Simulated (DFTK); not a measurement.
Set up this calculation in DFTK 0.8.2, as the native input.

| Item | Value |
| --- | --- |
| Task | single point |
| Functional | PBE |
| Potentials or basis | dojo.nc.sr.pbe.v0_4_1.standard.upf (PBE) |
| Cutoff | 1143 eV |
| k mesh | 9 × 9 × 8 |
| Occupations | fermi-dirac, width 0.05 eV |
| Spin | no spin polarisation |
| Valence electrons | As 15, Ti 12 |
| SCF tolerance on the density | 1e-06 |

TiAs:

```
Ti As
1.0
     1.82687   -2.42817    0.00000
     1.82687    2.42817    0.00000
     0.00000    0.00000    3.54223
Ti As
1 1
Cartesian
  0.0114 -0.0107 0.0626
  1.7949 0.0224 1.7491
```

The cell was built by a generator and needn't be a form met in nature.

The cell isn't the ideal one: atoms moved at random, drawn with an rms of 0.05 Å.

One way to write it, as run:

run.jl

```julia
using DFTK
using PseudoPotentialData
using Unitful, UnitfulAtomic
using LinearAlgebra, Printf
include("save.jl")
disable_threading()

# lattice vectors are the columns
lattice = austrip(1u"Å") * [       1.82687        1.82687            0.0;
                 -2.42817        2.42817            0.0;
                      0.0            0.0        3.54223]
symbols   = [:Ti, :As]
positions = [[0.00534, 0.000927, 0.017678],
             [0.48662, 0.495865, 0.493775]]
pseudopotentials = PseudoFamily("dojo.nc.sr.pbe.v0_4_1.standard.upf")
elements = Dict(s => ElementPsp(s, pseudopotentials) for s in unique(symbols))
atoms    = [elements[s] for s in symbols]

build_model(lattice, positions; symmetries=true) =
    model_DFT(lattice, atoms, positions;
              functionals=PBE(),
              temperature=austrip(0.05u"eV"),
              smearing=Smearing.FermiDirac(),
              symmetries)
Ecut  = 42.0  # hartree
kgrid = [9, 9, 8]
tol   = 1e-6
to_GPa = ustrip(uconvert(u"GPa", 1u"hartree/bohr^3"))

model = build_model(lattice, positions)
basis = PlaneWaveBasis(model; Ecut, kgrid)
display(basis)
scfres = self_consistent_field(basis;
                               tol,
                               nbandsalg=AdaptiveBands(model; n_bands_converge=18))
display(scfres.energies)
@printf "Fermi level: %.6f eV\n" ustrip(auconvert(u"eV", something(scfres.εF, NaN)))
forces = compute_forces_cart(scfres)
println("Forces (eV/Å)")
for (s, f) in zip(symbols, forces)
    @printf "%-3s %12.6f %12.6f %12.6f\n" s ustrip.(auconvert.(u"eV/Å", f))...
end
stress = compute_stresses_cart(scfres)
println("Stress (GPa)")
display(round.(stress * to_GPa; digits=4))
println("Levels at the first k-point (eV): ", round.(ustrip.(auconvert.(u"eV", scfres.eigenvalues[1][1:scfres.n_bands_converge])); digits=4))
save_scf!(scfres; forces, stress)
```

Potentials or basis: dojo.nc.sr.pbe.v0_4_1.standard.upf (PBE).

Run with:

```sh
$ julia --threads=1 run.jl  # save.jl only writes the numbers to a file and isn't shown; printed stress counts tension as positive; times include loading and compiling
```

It gave:

```yaml
Pressure: 7.5 GPa
Largest_force: 0.973 eV/Å
Band_gap_on_the_k_mesh: none (metal or under the smearing width)
```

It took 23 min on 1 thread of Intel(R) Xeon(R) 6975P-C (Granite Rapids), on a shared host, peak memory 6.8 GiB.
